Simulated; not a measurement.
This log comes from an electronic-structure code, run on an ordered 8-atom cell of Al3InAs4 on the zincblende lattice (P-4m2). Cell and atoms come from a relaxation with r2SCAN.

The cell given to it:
```
CELL_PARAMETERS angstrom
4.08699 0.00000 0.00000
0.00000 4.08699 0.00000
0.00000 0.00000 11.57146
ATOMIC_POSITIONS crystal
Al 0.00000 0.00000 0.75886
As 0.00000 0.50000 0.87946
Al 0.50000 0.50000 0.00000
As 0.50000 0.00000 0.12054
Al 0.00000 0.00000 0.24114
As 0.00000 0.50000 0.35962
In 0.50000 0.50000 0.50000
As 0.50000 0.00000 0.64038
```

Abridged output:
```
scf.n_extra_bands = 12 over 82 filled bands (N_el = 82.0): the run solves 94 bands
Pseudopotential: Al, paw_fr, valence charge 3, recommended cutoff 420 eV
Pseudopotential: As, paw_fr, valence charge 15, recommended cutoff 420 eV
Pseudopotential: In, paw_fr, valence charge 13, recommended cutoff 420 eV
Crystal: 8 atoms, lattice volume = 193.284 Å³
Basis set: ecut = 420 eV, 3791 PW (Γ)
Symmetry: 8 space group operations + 8 with time reversal
Magnetic group: BNS 115.284 (UNI 944)
k-points: 20 of 72
preconditioner: auto → Resta (q_TF=auto, 2.365 Å⁻¹)  ε∞=3.8  [insulator: Δε(μ)=1.208 eV  σ=0.020 eV  ℏωp=17.3 eV]
SCF 1 converged in 8 iterations: F = -26640.596144 eV  dr2 = 9.60e-8
SCF converged after 8 iterations
Free energy (F): -26640.596144 eV
Fermi energy:    7.411215 eV
--- Forces (eV/Å), atoms counted from 1 ---
  atom   1  Al      0.00000      0.00000      0.00994
  atom   2  As      0.00000      0.00000    -0.00217
  atom   3  Al      0.00000      0.00000      0.00000
  atom   4  As      0.00000      0.00000      0.00217
  atom   5  Al      0.00000      0.00000    -0.00994
  atom   6  As      0.00000      0.00000    -0.04354
  atom   7  In      0.00000      0.00000      0.00000
  atom   8  As      0.00000      0.00000      0.04354
--- Stress (GPa, compression-positive) ---
        1.919562       0.000000       0.000000
        0.000000       1.919562       0.000000
        0.000000       0.000000       1.885676
  P = ⅓ Tr σ = 1.9083 GPa (19.083 kbar)
--- Band table (eV; the first three rows and the last of 20) ---
  k-point 0: bands = […, 5.5068, 5.5068, 6.4470, 6.4470, 6.7552, 6.7552, 6.8427, 6.8427, 7.9794, 7.9794, 8.1826, 8.1826, 8.8049, 8.8049, …]
  k-point 1: bands = […, 5.9796, 5.9796, 6.0378, 6.0378, 6.3776, 6.3776, 6.4630, 6.4630, 8.2344, 8.2344, 8.5970, 8.5970, 9.0475, 9.0475, …]
  k-point 2: bands = […, 5.3917, 5.4345, 5.6023, 5.6155, 6.1389, 6.1448, 6.6939, 6.6945, 8.5806, 8.5873, 9.0804, 9.0936, 9.4337, 9.4404, …]
  k-point 19: bands = […, 4.1380, 4.1380, 4.1430, 4.1430, 4.2409, 4.2409, 4.2459, 4.2459, 9.1057, 9.1057, 9.1351, 9.1351, 9.2601, 9.2601, …]
```

Levels at the listed points, from bands.tsv (eV from the Fermi energy, bands near the gap, counted from 0):
```tsv
# k_distance	band_72	band_73	band_74	band_75	band_76	band_77	band_78	band_79	band_80	band_81	band_82	band_83	band_84	band_85	band_86	band_87	band_88	band_89
# fermi_ev = 7.411215
# [0, 0, 0] at k_distance = 0.000000
# [0, 0.5, 0] at k_distance = 0.768681
# [0.5, 0.5, 0] at k_distance = 1.537361
# [0, 0, 0.5] at k_distance = 2.657830
# [0, 0.5, 0.5] at k_distance = 3.426510
# [0.5, 0.5, 0.5] at k_distance = 4.195191
# levels_relative_to = fermi_ev
0.000	-1.923	-1.923	-1.904	-1.904	-0.964	-0.964	-0.656	-0.656	-0.568	-0.568	0.568	0.568	0.771	0.771	1.394	1.394	1.679	1.679
0.769	-1.851	-1.851	-1.822	-1.822	-1.611	-1.611	-1.538	-1.538	-1.075	-1.075	0.903	0.903	1.124	1.124	2.270	2.270	2.553	2.553
1.537	-3.503	-3.503	-3.020	-3.020	-2.919	-2.919	-2.850	-2.850	-2.804	-2.804	0.746	0.746	0.775	0.775	1.153	1.153	1.809	1.809
2.658	-2.184	-2.184	-1.432	-1.432	-1.373	-1.373	-1.034	-1.034	-0.948	-0.948	0.823	0.823	1.186	1.186	1.636	1.636	1.924	1.924
3.427	-2.508	-2.508	-1.838	-1.838	-1.831	-1.831	-1.799	-1.799	-1.093	-1.093	1.840	1.840	1.869	1.869	1.955	1.955	1.979	1.979
4.195	-3.296	-3.296	-3.273	-3.273	-3.268	-3.268	-3.170	-3.170	-3.165	-3.165	1.694	1.694	1.724	1.724	1.849	1.849	1.870	1.870
```
In order the rows are Γ, X, M, Z, R, A.

Question: Write the input file that gave this output.

Answer:
```yaml
crystal:
  # lattice and atoms as above
kpoints:
  mp_grid: { grid: [6, 6, 2] }
  band_path:
    path:
      - [0.0, 0.0, 0.0]
      - [0.0, 0.5, 0.0]
      - [0.5, 0.5, 0.0]
      - [0.0, 0.0, 0.5]
      - [0.0, 0.5, 0.5]
      - [0.5, 0.5, 0.5]
    npoints: 1
hamiltonian:
  xc: pbe
scf:
  occupations: { method: fermi_dirac, width: 0.02 }
  n_extra_bands: 12
magnetization:
  noncollinear: true
  spin_orbit: true
output:
  forces: true
  stress: true
  eigenvalues: true
```
There is no exchange loop, so no exact exchange. The compression on the r2SCAN cell fits PBE, which tends to larger cells. Each band holds one electron and the count is doubled, so the run is non-collinear with spin-orbit coupling. A single point prints forces and stress when the output block asks for them. The lines shown narrow the functional down without fixing it; this is the one that was run. This is the file that was run; thresholds and some counts can't be read off the log exactly.

Run as `dft run input.yaml --threads 4 --pin off --max-ram 6451MiB --backend cpu --events-out ev --progress --plain --runs-dir out`. It took 54 s on 4 threads of Arm Neoverse V1, with other jobs on the host, load about 0.7 per core; peak host memory 1.9 GiB.

Non-magnetic throughout. Whether this structure exists isn't addressed.
